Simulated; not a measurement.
All numbers below come from DFT PBE, scalar-relativistic, plane waves, PAW. Settings: cutoff 420 eV, Γ-centred meshes spaced at most about 0.3 Å⁻¹, and about 0.25 Å⁻¹ or finer for metals (2π included), Gaussian smearing. No spin polarisation.

These are static total energies at zero pressure.

Two relaxed structures of Si₂Te₄S:

A.

Space group P2/m (No. 10). a = 6.944 Å, b = 3.889 Å, c = 7.048 Å, α = 90.00°, β = 106.15°, γ = 90.00°
```csv
atom,site,symmetry,x,y,z
Si,1g,2/m,0.5000,0.0000,0.5000
Si,1f,2/m,0.0000,0.5000,0.5000
Te,2m,m,0.2394,0.0000,0.7359
Te,2n,m,0.2697,0.5000,0.2642
S,1a,2/m,0.0000,0.0000,0.0000
```

B.

Space group P-3m1 (No. 164). a = 3.854 Å, b = 3.854 Å, c = 14.297 Å, α = 90.00°, β = 90.00°, γ = 120.00°
| atom | site | symmetry | x | y | z |
| --- | --- | --- | --- | --- | --- |
| Si | 2c | 3m. | 0.0000 | 0.0000 | 0.2626 |
| Te | 2d | 3m. | 0.6667 | 0.3333 | 0.3716 |
| Te | 2d | 3m. | 0.3333 | 0.6667 | 0.1339 |
| S | 1a | -3m. | 0.0000 | 0.0000 | 0.0000 |

Problem. Which would you expect to be lower, and how large is the difference?

Solution. A is lower, by 42 meV/atom. A has space group P2/m (No. 10), 26.1 Å³/atom and no gap on its mesh; B has space group P-3m1 (No. 164), 26.3 Å³/atom and no gap. Counting Si or Te atoms around S (for each partner element, those within 1.25 times its shortest distance or 1.15 times the sum of covalent radii, where it is the nearest in units of that sum or under 1.3; the shortest distance is added where it is long for a bond), A has S 6 and B has S 6 from 2.9 Å. Even the lower one lies +0.14 eV/atom against the reference forms of the elements (uncorrected), so neither is stable at this level. In A, Si on its first site has 6 Te at 2.76–2.78 Å; around Te on its first site lie 3 Si at 2.78–2.79 Å and 1 S at 2.82 Å; S has 6 Te at 2.82–2.97 Å; 2 more sites not described. In B, Si is surrounded by 3 Te at 2.72 Å and 3 Te at 2.89 Å; Te on its first site is surrounded by 3 Si at 2.72 Å; S has 6 Te at 2.93 Å; 1 more site not described. Both come from invented guesses. The lowest form computed isn't among them: it has space group C2/m (No. 12), 27.1 Å³/atom and lies 17 meV/atom below the best shown.

Weakly bound directions are ill-defined at this level, which has no dispersion term (P-3m1), and this can change margins and order among such cells. Spin–orbit coupling, which can matter for Te, is left out. Cells relaxed within their symmetry can be saddle points. Some types were kept out of the candidates beforehand, so the set may lack a known form.
